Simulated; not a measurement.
Computed with an electronic-structure code, DFT PBE, scalar-relativistic, plane waves, PAW. Settings: cutoff 420 eV, Γ-centred meshes spaced at most about 0.3 Å⁻¹, and about 0.25 Å⁻¹ or finer for metals (2π included), Gaussian smearing. No spin polarisation.

Each guess is relaxed in cell and atoms at zero pressure, on a coarse mesh first where it starts far from rest and then on a converged one. The steps can't lower the symmetry of the start, but it can rise. Energies are static (0 K, no zero-point motion).

Two unrelaxed guesses for RbNa3Te2:

A.

Space group P-3m1 (No. 164). a = 4.361 Å, b = 4.361 Å, c = 10.758 Å, α = 90.00°, β = 90.00°, γ = 120.00°
```tsv
atom	site	symmetry	x	y	z
Rb	1a	-3m.	0.0000	0.0000	0.0000
Na	2d	3m.	0.3333	0.6667	0.1658
Na	1b	-3m.	0.0000	0.0000	0.5000
Te	2d	3m.	0.3333	0.6667	0.6687
```

B.

Space group R-3m:H (No. 166). a = 6.317 Å, b = 6.317 Å, c = 15.750 Å, α = 90.00°, β = 90.00°, γ = 120.00°
| atom | site | symmetry | x | y | z |
| --- | --- | --- | --- | --- | --- |
| Rb | 3b | -3m | 0.6667 | 0.3333 | 0.8333 |
| Na | 9e | .2/m | 0.0000 | 0.5000 | 0.0000 |
| Te | 6c | 3m | 0.3333 | 0.6667 | 0.7897 |

Problem. Do they relax into the same structure? If not, which is lower?

Solution. No. A ends lower, by 0.47 eV/atom. A: P-3m1 at 29.5 Å³/atom → P-3m1 at 34.4 Å³/atom; B: R-3m at 30.2 Å³/atom → R-3m at 37.8 Å³/atom. Counting Te atoms around Na and Rb (those within 1.25 times the shortest such distance or 1.15 times the sum of covalent radii, 1.27 where that leaves under three; a slash parts the counts of unlike sites), the end of A has Rb 6, Na 4/6 and the end of B has Rb 6, Na 4. End of A. Conventional cell: a = 5.255 Å, c = 8.627 Å. Rb has 6 Te at 3.90 Å and 8 Na at 4.22–4.31 Å; around Na on a site of symmetry 3m lie 4 Te at 3.07–3.24 Å, 3 Na at 3.33 Å, 3 Na at 4.09 Å and 3 Rb at 4.22 Å; Te is surrounded by 4 Na at 3.07–3.24 Å, 3 Na at 3.56 Å and 3 Rb at 3.90 Å; 1 more site not described. End of B. Conventional cell: a = 5.524 Å, c = 25.751 Å. Rb has 6 Te at 3.95 Å and 6 Na at 4.58 Å; Na has 4 Na at 2.76 Å, 4 Te at 3.39 Å and 2 Rb at 4.58 Å; Te is surrounded by 6 Na at 3.39 Å, 1 Te at 3.93 Å and 3 Rb at 3.95 Å.

Ends held by symmetry can be saddle points. Spin–orbit coupling, which can matter for Te, is left out.
